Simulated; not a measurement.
Theory: DFT PBE, scalar-relativistic, plane waves, PAW, and for the lanthanide a 4f-in-core norm-conserving potential. Settings: cutoff 660 eV, Γ-centred meshes spaced at most about 0.3 Å⁻¹, and about 0.25 Å⁻¹ or finer for metals (2π included), Gaussian smearing. No spin polarisation.

Each guess is relaxed in cell and atoms at zero pressure, on a coarse mesh first where it starts far from rest and then on a converged one. The steps can't lower the symmetry of the start, but it can rise. Energies are static (0 K, no zero-point motion).

Two unrelaxed guesses for PrMo₂:

A.

Space group P6mm (No. 183). a = 4.298 Å, b = 4.298 Å, c = 4.912 Å, α = 90.00°, β = 90.00°, γ = 120.00°
```
atom  site  symmetry       x       y       z
  Pr    1a       6mm  0.0000  0.0000  0.9968
  Mo    2b       3m. 0.6667  0.3333  0.4876
```

B.

Space group P4/mmm (No. 123). a = 3.118 Å, b = 3.118 Å, c = 5.941 Å, α = 90.00°, β = 90.00°, γ = 90.00°
```json
{"atom": "Pr", "site": "1a", "symmetry": "4/mmm", "x": "0.0000", "y": "0.0000", "z": "0.0000"}
{"atom": "Mo", "site": "2h", "symmetry": "4mm", "x": "0.5000", "y": "0.5000", "z": "0.7286"}
```

Problem. Where do they end, and which end is lower?

Solution. A ends lower, by 0.55 eV/atom. A: P6mm at 26.2 Å³/atom → P6/mmm (AlB2 type) at 24.4 Å³/atom; B: P4/mmm at 19.3 Å³/atom → P4/mmm at 22.3 Å³/atom. Counting all near atoms (those within 1.25 times the shortest distance at each site; a plus sign parts nearer from farther groups), the end of A has Pr 12+6, Mo 3 and the end of B has Pr 4+8, Mo 1. End of A. Conventional cell: a = 4.126 Å, c = 4.971 Å. Pr has 12 Mo at 3.44 Å and 6 Pr at 4.13 Å; Mo is surrounded by 3 Mo at 2.38 Å and 6 Pr at 3.44 Å. End of B. Conventional cell: a = 3.019 Å, c = 7.330 Å. Pr is surrounded by 4 Pr at 3.02 Å, 8 Mo at 3.35 Å and 4 Pr at 4.27 Å; around Mo lie 1 Mo at 2.18 Å, 4 Mo at 3.02 Å and 4 Pr at 3.35 Å.

Cells without such a test can be saddle points. Shaken at random and relaxed again, the end of A came back. Neither end is the lowest form computed: that has the MoSi2 (C11b) type, space group I4/mmm (No. 139) and lies 149 meV/atom below the better end. Even the lowest of the cells shown lies +0.52 eV/atom against the elements. Some candidate types were left out of the draw beforehand, so a known form may be missing.

The lanthanide is trivalent by construction, without f bands, f moments or other valences. The reference runs of the other elements, and any phases without the lanthanide, used 420 eV, which shifts energies against them by under 10 meV/atom. The lanthanide's reference is the lowest of its hcp, dhcp and fcc cells.
